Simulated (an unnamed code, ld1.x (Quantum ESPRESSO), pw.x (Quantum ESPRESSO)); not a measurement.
From atom to crystal: PAW potential for boron (B)

boron (B), PAW, made with ld1.x (Quantum ESPRESSO) 7.5 (PBEsol, scalar-relativistic). Core [He], reference 2s1.5 2p0 (charge +1.5). Waves: 2s (bound): rcut 1.10, rcutus 1.15 bohr; 2s channel at 0.7 Ry: rcut 1.10, rcutus 1.15 bohr; 2p (bound, empty): rcut 1.90, rcutus 2.50 bohr; 2p channel at 0.95 Ry: rcut 1.90, rcutus 2.50 bohr; 3d channel at 0.15 Ry: rcut 1.65, rcutus 2.15 bohr; 3d channel at 2.6 Ry: rcut 1.65, rcutus 2.15 bohr. Local part: all-electron potential smoothed inside 1.35 bohr (lloc = -1). Core correction: Bessel-smoothed model core inside 1.20 bohr. Augmentation charge: PSQ, radius 0.95 bohr.

Atomic tests: cutoffs needed: 21 Ry and 30 Ry (the cutoffs (Ry, on a coarse ladder) from which the occupation-weighted sum of valence levels, in a spherical-Bessel basis at the reference potential, stays within 10 and 1 mRy of its value at 400 Ry); ghost test: no extra level below or beside the all-electron valence levels (s, p, d, f tested) (spherical-Bessel basis up to 400 Ry, 20 bohr box); largest excitation error: +19 meV (all-electron minus pseudo) for 2s0 2p3, out of 7 test configurations.

Crystal test: fcc B in pw.x 7.5, no spin, 18³ k-points, Fermi–Dirac smearing 0.01 Ry, cutoffs 40/740 Ry. The reference is all-electron LAPW (unnamed code) with the same functional, mesh and smearing; V0 and B0 come from Birch–Murnaghan fits to the pressures at five volumes. Errors are pseudo minus all-electron; Δ is the rms difference of the E(V) curves that follow from these fits, minima aligned, over ±6 % about the mean V0. Mesh and smearing are coarse, so the numbers serve the comparison and aren't converged zero-temperature values; the lattice is a test structure that the element need not adopt.

```tsv
V (Å³/atom)	P all-electron (GPa)	P pseudo (GPa)
5.544	15.12	-2.57
5.690	6.84	-10.24
5.836	-0.51	-16.98
5.982	-7.04	-22.91
6.128	-12.83	-28.11
```

All-electron: a0 = 2.856 Å (V0 = 5.83 Å³/atom), B0 = 278.7 GPa.

Pseudopotential: mean pressure error (GPa): -16.48. The pressure does not cross zero within the volumes sampled, so no fit is given. The largest radius (2.50 bohr) exceeds half the bond length (1.91 bohr), so the spheres overlap, which is one possible source of error among others. This is a poor potential for the solid.

Task: At the middle volume, how do free energy and pressure move when the wave cutoff is lowered (ecutrho held at 740 Ry)?

Result:

```json
{"cutoff (Ry)": "18", "shift of F (meV/atom)": "+107.7", "shift of P (GPa)": "-6.14"}
{"cutoff (Ry)": "24", "shift of F (meV/atom)": "+29.7", "shift of P (GPa)": "-2.39"}
{"cutoff (Ry)": "32", "shift of F (meV/atom)": "+7.0", "shift of P (GPa)": "-0.56"}
```

The run at the middle volume (195 k-points, 7 iterations) took about 6 s on one core of a shared host (Neoverse-V1, 32 threads, 247 GiB, load 18).
